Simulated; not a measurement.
**Understanding EuS, relaxed from a wurtzite start to space group P6_3/mmc (read at 0.02 Å) from first principles**

Level of theory: DFT, PBE+U (U_eff = 6 eV on Eu 4f), scalar-relativistic, collinear spin; plane waves to 420 eV with PAW datasets, Γ-centred 6×6×4 mesh, 0.05 eV Gaussian smearing. The datasets are the program's generated set soft_2.

This is a trial structure: such lanthanide and actinide compounds mostly take the rock-salt structure.

The relaxed structure (symmetry read at 0.01 Å). Symmetry: P6_3/mmc, No. 194, hexagonal system. The conventional cell has a = 5.036 Å, b = 5.036 Å, c = 5.943 Å, α = 90.00°, β = 90.00°, γ = 120.00°. Eu (site symmetry -6m2) is surrounded by 5 S at 2.91 to 2.97 Å. S (site symmetry -6m2) is surrounded by 5 Eu at 2.91 to 2.97 Å. (Shells end 15 % past the nearest neighbour.)

**Question.** Should it be a metal or an insulator?

**Answer.** Formal charges Eu²⁺, S²⁻ leave Eu²⁺ with an open 4f⁷ shell. A part-filled shell gives a gap only if something splits it: here on each such atom exchange fills one spin channel and leaves the other empty, so the half-filled shell acts almost as a closed one, and the gap is 1.29 eV.

**Question.** What kind of gap is it?

**Answer.** It is indirect: 1.29 eV, against 1.71 eV for the smallest direct gap. Within 0.6 eV of the edges the projected states are 59 % Eu 4f at the top of the valence band and 95 % Eu 5d at the bottom of the conduction band. The gap runs from the occupied 4f levels to the empty 5d band of the same element, so it moves with the U that sets the depth of the f levels.

**Question.** What moment should the f shell carry?

**Answer.** Hund's first rule gives Eu²⁺ with 7 f electrons 7 unpaired spins, a spin moment of 7 μB; the run has 6.86 μB on Eu (atomic spheres) and 7.00 f electrons on orthogonalised orbitals. The moment is close to the ion's, so in this run the shell is localised and nearly fully polarised.

**Question.** How ionic is it?

**Answer.** Bader charges against formal ones: Eu +1.41 (+2), S −1.41 (−2). The cations give up 71 % of the formal charge; Bader charges stay under formal ones because the anions' density reaches into the cations' basins.

**Question.** How stiff is it, in energy terms?

**Answer.** B0·V0 = 38.6 GPa × 32.63 Å³ = 7.87 eV/atom sets the scale: near the minimum ΔE ≈ ½ B0 V0 x², with x = V/V0 − 1, and a pressure of 0.4 GPa squeezes the volume by about 1 %. At the ends of the curve: x = −5.5 % predicts 11.9 meV/atom and the run gives 13.1; x = +10.0 % predicts 39.4 meV/atom and the run gives 33.4. The curve is steeper than the parabola on the compressed side and flatter on the expanded side: the bulk modulus rises with pressure.

All results together:

```
Volume                                       : 32.63 Å³/atom
Band gap                                     : 1.29 eV
Smallest direct gap                          : 1.71 eV (over both spins)
Magnetic state                               : ferromagnetic
Site spin moments                            : Eu 6.86; S -0.06 μB
Spin moment of the cell                      : 14.00 μB
Bader charges                                : Eu 1.41; S -1.41 e
f electrons (orthogonalised atomic orbitals) : Eu 7.00
Bulk modulus (Birch–Murnaghan)               : 39 GPa
Pressure derivative B0′                      : 4.2
```

These numbers lack spin–orbit coupling. The run wasn't fully tested for a lower electronic state. Site moments are of spin, integrated over atomic spheres. The moments were started parallel, and the real magnetic order may be another.

Timing: 8 of the runs behind this (inputs of 4 atoms) took 13 to 54 s of wall time each (median 22 s), on 2 threads of Intel Xeon Platinum 8488C (Sapphire Rapids). Launch command: `dft run input.yaml --threads 2 --pin off --max-ram 2662MiB --backend cpu --events-out ev --progress --plain --runs-dir out`. The hosts were shared, and the program was a development build.
